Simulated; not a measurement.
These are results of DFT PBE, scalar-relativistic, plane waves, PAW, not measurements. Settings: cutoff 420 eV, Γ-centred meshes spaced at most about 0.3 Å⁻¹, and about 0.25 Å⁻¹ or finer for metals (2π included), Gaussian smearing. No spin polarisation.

Each guess is relaxed in cell and atoms at zero pressure, on a coarse mesh first where it starts far from rest and then on a converged one. The steps can't lower the symmetry of the start, but it can rise. Energies are static (0 K, no zero-point motion).

Two unrelaxed guesses for Sn3H:

Guess 1.

```
Sn H
1.0
     4.62716    0.00000    0.00000
     0.00000    4.62716    0.00000
     0.00000    0.00000    4.62716
Sn H
3 1
Cartesian
  0.0000 2.3136 2.3136
  2.3136 0.0000 2.3136
  2.3136 2.3136 0.0000
  0.0000 0.0000 0.0000
```

Guess 2.

```
Sn H
1.0
     0.00000    3.82311    3.82311
     3.82311    0.00000    3.82311
     3.82311    3.82311    0.00000
Sn H
3 1
Direct
  0.75000 0.75000 0.75000
  0.25000 0.25000 0.25000
  0.00000 0.00000 0.00000
  0.50000 0.50000 0.50000
```

Question: Do they relax into the same structure? If not, which is lower?

Answer: No. Guess 2 ends lower, by 75 meV/atom. Guess 1: Pm-3m at 24.8 Å³/atom → Pm-3m (Cu3Au (L1_2) type) at 23.1 Å³/atom; Guess 2: Fm-3m at 27.9 Å³/atom → Fm-3m (BiF3 (D0_3) type) at 23.1 Å³/atom. Counting Sn atoms around H (those within 1.25 times the shortest such distance or 1.15 times the sum of covalent radii; a plus sign parts nearer from farther groups; the shortest distance is added where it is long for a bond), the end of guess 1 has H 12 from 3.2 Å and the end of guess 2 has H 8+6 from 3.1 Å. End of guess 1. Conventional cell: a = 4.523 Å. Sn is surrounded by 4 H at 3.20 Å and 8 Sn at 3.20 Å; H has 12 Sn at 3.20 Å (long contacts). End of guess 2. Conventional cell: a = 7.174 Å. Sn on a site of symmetry -43m has 4 H at 3.11 Å, 4 Sn at 3.11 Å and 6 Sn at 3.59 Å; Sn on a site of symmetry m-3m has 8 Sn at 3.11 Å and 6 H at 3.59 Å; around H lie 8 Sn at 3.11 Å and 6 Sn at 3.59 Å (long contacts).

Ends held by symmetry can be saddle points. Neither end is the lowest form computed: that has space group P-6m2 (No. 187) and lies 131 meV/atom below the better end. Even the lowest of the cells shown lies +0.43 eV/atom against the elements. With hydrogen, zero-point motion can shift such differences by 10 meV/atom or more. Some candidate types were left out of the draw beforehand, so a known form may be missing.
